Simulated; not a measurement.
Relaxed sheet of SnGeCl2 (a trial structure of the chair type), cell area A = 17.606 Å²:

```xyz
4
Lattice="4.5088 0.0000 0.0000 -2.2544 3.9048 0.0000 0.0000 0.0000 34.7867" Properties=species:S:1:pos:R:3 pbc="T T F"
Ge    0.0000    2.6032   16.3409
Sn    2.2544    1.3016   15.6453
Cl    0.0000    2.6032   18.5362
Cl    2.2544    1.3016   13.2875
```

Level of theory: DFT PBE+D3(BJ), scalar-relativistic, plane waves, PAW. Cutoff 420 eV; k points 12×12×1 on the computed 4-atom cell (Γ-centred); Gaussian smearing, width 0.10 eV; no spin polarisation. The sheet is isolated along c (Coulomb cut-off).

Under biaxial strain, atoms relaxed, stress positive in compression; ΔE is the free energy at this smearing, of which the stress is the derivative:

```
strain (%)  σxx (N/m)  σyy (N/m)  ΔE (meV/cell) thickness (Å)
        -2      0.749      0.749          15.94          5.280
        +2     -0.620     -0.620          14.56          5.221
```

**Question.** Which in-plane elastic constants follow from the stresses?

**Answer.** With εxx = εyy = ε the tension along x is (C11 + C12)ε. The central difference gives C11 + C12 = (0.749 − (-0.620))/0.04 = 34.2 N/m and C22 + C12 = 34.2 N/m. The layer modulus for a change of area, (C11 + C22 + 2C12)/4, is 17.1 N/m.

**Question.** Do the energies agree?

**Answer.** The second difference [ΔE(−ε) + ΔE(+ε)]/(A·ε²) = (15.94 + 14.56) meV/(17.606 Å² × 0.0004) × 16.02 N/m per eV/Å² = 69.4 N/m should equal C11 + C22 + 2C12 = 68.5 N/m; they differ by 1.4 %, so the two routes agree. The stress in compression and in tension differ in size because of the third-order constants.

**Question.** The unstrained thickness between the outer atoms is 5.249 Å. How does it respond?

**Answer.** d ln t/dε = (5.221 − 5.280)/(5.249 × 0.04) = -0.28: the sheet thins as it is stretched, as its bonds turn towards the plane.

Wall time of the runs with 4 atoms in the input, where recorded: PBE+D3(BJ) relaxation (5 runs), 2.6 to 3.2 min each; PBE+D3(BJ) cell relaxation, 2.8 min. They ran on one thread (processor not recorded). Each time covers all that its run computed. The program was a development build.
